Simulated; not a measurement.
## Guessed and relaxed cells of LiZr4N3

This trial cell of LiZr4N3 was written down by chemical analogy (P6_3/mmc, No. 194). Its size is a guess.

start.cif

```cif
data_structure
_symmetry_space_group_name_H-M 'P 1'
_symmetry_Int_Tables_number 1
_cell_length_a 3.2500
_cell_length_b 3.2500
_cell_length_c 24.8000
_cell_angle_alpha 90.000
_cell_angle_beta 90.000
_cell_angle_gamma 120.000
_cell_volume 226.86
loop_
_atom_site_label
_atom_site_type_symbol
_atom_site_fract_x
_atom_site_fract_y
_atom_site_fract_z
_atom_site_occupancy
Li1 Li 0.66667 0.33333 0.75000 1
Li2 Li 0.33333 0.66667 0.25000 1
Zr1 Zr 0.00000 0.00000 0.84400 1
Zr2 Zr 0.66667 0.33333 0.94600 1
Zr3 Zr 0.00000 0.00000 0.15600 1
Zr4 Zr 0.33333 0.66667 0.05400 1
Zr5 Zr 0.00000 0.00000 0.65600 1
Zr6 Zr 0.66667 0.33333 0.55400 1
Zr7 Zr 0.00000 0.00000 0.34400 1
Zr8 Zr 0.33333 0.66667 0.44600 1
N1 N 0.33333 0.66667 0.89500 1
N2 N 0.66667 0.33333 0.10500 1
N3 N 0.00000 0.00000 0.00000 1
N4 N 0.33333 0.66667 0.60500 1
N5 N 0.66667 0.33333 0.39500 1
N6 N 0.00000 0.00000 0.50000 1
```

All numbers below come from an electronic-structure code, DFT PBE, scalar-relativistic, plane waves, PAW. Cutoff 420 eV, Gaussian smearing, Γ-centred meshes. Cell and atoms relax first on a coarse mesh, the cell is then made exact in the group found at 0.06 to 0.08 Å, and last on a converged mesh; the steps can't lower the symmetry of their start. No spin polarisation.

end.cif

```cif
data_structure
_symmetry_space_group_name_H-M 'P 1'
_symmetry_Int_Tables_number 1
_cell_length_a 3.2432
_cell_length_b 3.2432
_cell_length_c 26.4399
_cell_angle_alpha 90.000
_cell_angle_beta 90.000
_cell_angle_gamma 120.000
_cell_volume 240.85
loop_
_atom_site_label
_atom_site_type_symbol
_atom_site_fract_x
_atom_site_fract_y
_atom_site_fract_z
_atom_site_occupancy
Li1 Li 0.66667 0.33333 0.75000 1
Li2 Li 0.33333 0.66667 0.25000 1
Zr1 Zr 0.00000 0.00000 0.85166 1
Zr2 Zr 0.66667 0.33333 0.94838 1
Zr3 Zr 0.00000 0.00000 0.14834 1
Zr4 Zr 0.33333 0.66667 0.05162 1
Zr5 Zr 0.00000 0.00000 0.64834 1
Zr6 Zr 0.66667 0.33333 0.55162 1
Zr7 Zr 0.00000 0.00000 0.35166 1
Zr8 Zr 0.33333 0.66667 0.44838 1
N1 N 0.33333 0.66667 0.89949 1
N2 N 0.66667 0.33333 0.10051 1
N3 N 0.00000 0.00000 0.00000 1
N4 N 0.33333 0.66667 0.60051 1
N5 N 0.66667 0.33333 0.39949 1
N6 N 0.00000 0.00000 0.50000 1
```

The symmetry stays P6_3/mmc (No. 194). The volume per atom grows by 6.2 %, from 14.2 to 15.1 Å³. The shortest distance stays 2.26 Å (Zr–N).

- Volume per atom: 15.05 Å³
- Density: 5.71 g/cm³
- Formation energy: −1.24 eV/atom
- Gap on the 12×12×2 mesh of the 16-atom cell: 0 eV (a metal)

Energies over the elements count from the elements' standard structures at the same level (N₂ as a molecule), with no fitted energy shifts. A negative formation energy is needed for stability but isn't enough: competing phases decide.

The last run used Gaussian smearing of 0.10 eV. A later test with randomly moved atoms came back to the same energy, though modes that don't fit the test's cell weren't probed.

Wall-clock times with 16 atoms in the input, where recorded: PBE single point, 19 s; PBE cell relaxation (2 runs), 13 s to 2.6 min each. They ran on one thread of Intel Xeon 6975P-C (Granite Rapids). Launch command: `dft run input.yaml --threads 1 --pin off --max-ram 2560MiB --backend cpu --events-out ev --progress --plain --runs-dir out`. The times give a sense of scale, and aren't a controlled comparison. The hosts were shared, so the times are rough. The program was a development build.
